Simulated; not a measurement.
Method: DFT PBE, scalar-relativistic, plane waves, PAW. Settings: cutoff 420 eV, Γ-centred meshes spaced at most about 0.3 Å⁻¹, and about 0.25 Å⁻¹ or finer for metals (2π included), Gaussian smearing. No spin polarisation in the final relaxations.

These are static total energies at zero pressure.

Compare these two cells of AlGa2N2, each relaxed at this level.

A.

```xyz
5
Lattice="3.2435 0.0000 0.0000 -1.6218 2.8090 0.0000 0.0000 0.0000 8.7071" Properties=species:S:1:pos:R:3 pbc="T T T"
Al    0.0000    0.0000    4.3536
Ga    1.6218    0.9363    1.2834
Ga    0.0000    1.8727    7.4238
N     1.6218    0.9363    7.4373
N     0.0000    1.8727    1.2698
```

B.

```xyz
5
Lattice="1.6601 0.9584 6.9310 -1.6601 0.9584 6.9310 0.0000 -1.9169 6.9310" Properties=species:S:1:pos:R:3 pbc="T T T"
Al    0.0000    0.0000   10.3965
Ga    0.0000    0.0000    5.5561
Ga    0.0000    0.0000   15.2369
N     0.0000    0.0000    8.2250
N     0.0000    0.0000   12.5680
```

Question: Which is lower in energy, and by how much?

Answer: B is lower, by 86 meV/atom. A has space group P-3m1 (No. 164), 15.9 Å³/atom and no gap on its mesh; B has space group R-3m (No. 166), 13.2 Å³/atom and no gap. Counting N atoms around Al and Ga (those within 1.25 times the shortest such distance or 1.15 times the sum of covalent radii, 1.27 where that leaves under three; the shortest distance is added where it exceeds 1.18 times the sum of covalent radii), A has Al 6 from 3.6 Å, Ga 3 and B has Al 2, Ga 3. In A, around Al lie 6 Al at 3.24 Å, 6 Ga at 3.60 Å and 6 N at 3.61 Å; Ga has 3 N at 1.87 Å, 1 N at 2.55 Å, 9 Ga at 3.18–3.24 Å and 3 Al at 3.60 Å; N has 3 Ga at 1.87 Å, 1 Ga at 2.55 Å, 9 N at 3.16–3.24 Å and 3 Al at 3.61 Å. In B, around Al lie 2 N at 2.17 Å; Ga has 3 N at 1.92 Å; around N lie 3 Ga at 1.92 Å and 1 Al at 2.17 Å. Both come from invented guesses.

No dispersion correction is applied, so the spacing and binding between layers, chains or molecules are poorly described (P-3m1, R-3m), and this can change margins and order among such cells. In P-3m1, R-3m an odd number of electrons in the primitive cell allows no gap without spin; a larger cell or a magnetic state could open one. A magnetic state wasn't ruled out in cells without spin, among them R-3m. Cells relaxed within their symmetry can be saddle points.

B lies 86 meV/atom below A and is also the denser cell. Both keep nearly flat Ga–N sheets with short Ga–N bonds, so the main difference is where the aluminium sits. In A it forms a separate metal layer with no nitrogen closer than 3.61 Å, whereas in B it bridges two nitrogens at 2.17 Å. That is long for an Al–N bond, but it probably still allows some polar bonding and charge transfer to nitrogen. This may account for B's advantage, alongside any error in the interlayer attraction.

The composition is metal-rich: with nitrogen as nitride, three cation valence electrons per formula unit remain, which suits metallic or metal–metal bonding states. Both arrangements are chemically odd, because aluminium binds nitrogen more strongly than gallium does, yet here gallium takes the short bonds. This reflects the starting structures rather than a site preference. The ordering therefore ranks two ways of placing aluminium between Ga–N sheets, and doesn't show that either resists separation into AlN, GaN and metallic gallium.

Of two of the runs behind this (PBE cell relaxation; inputs of 5 atoms), the shorter needed 3.9 min of wall time and the longer 5.8 min, on one thread of Intel Xeon at 2.5 GHz (Skylake/Cascade Lake). Launch command: `dft run input.yaml --threads 1 --pin off --max-ram 2560MiB --backend cpu --events-out ev --progress --plain --runs-dir out`. The hosts were shared, so the times are rough. The program was a development build.
